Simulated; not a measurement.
This run works on a generated trial structure, not on a known crystal.

Input and command of a plane-wave DFT calculation:

```yaml
crystal:
  lattice:
    - [4.78706223, -2.78972878, 0.0]
    - [4.78706223, 2.78972878, 0.0]
    - [-3.05800763, 0.0, 4.50334131]
  atoms:
    - { symbol: La, position: [0.5, 0.0, 0.0] }
    - { symbol: La, position: [0.0, 0.5, 0.5] }
    - { symbol: F, position: [0.262529, 0.737471, 0.75] }
    - { symbol: F, position: [0.81112403, 0.70390999, 0.19626801] }
    - { symbol: F, position: [0.29609001, 0.18887597, 0.30373199] }
    - { symbol: F, position: [0.737471, 0.262529, 0.25] }
    - { symbol: F, position: [0.18887597, 0.29609001, 0.80373199] }
    - { symbol: F, position: [0.70390999, 0.81112403, 0.69626801] }
basis:
  ecutwfc: 420
kpoints:
  mp_grid: { grid: [3, 3, 3] }
hamiltonian:
  xc: pbe
scf:
  occupations: { method: gaussian, width: 0.15 }
  lower_state_search: "off"
output:
  forces: true
  stress: true
  eigenvalues: true
relax:
  adjacent_minimum: "off"
  f_tol: 0.08
  max_steps: 16
  cell: { stress_tol: 0.8 }
```

```bash
dft run input.yaml --threads 1 --pin off --max-ram 2560MiB --backend cpu --events-out ev --progress --plain --runs-dir out
```

Processor: Intel(R) Xeon(R) Platinum 8259CL CPU @ 2.50GHz (Skylake/Cascade Lake), 1 thread, on a host shared with other jobs.

**Question.** Estimate time, memory and problem size.

**Answer.** About 120 s, peak memory 0.53 GiB. It solves 40 bands at 10 k points (after reduction by symmetry) with about 3909 plane waves (on the last cell), in 116 SCF iterations over 17 ionic steps, the closing evaluation included.
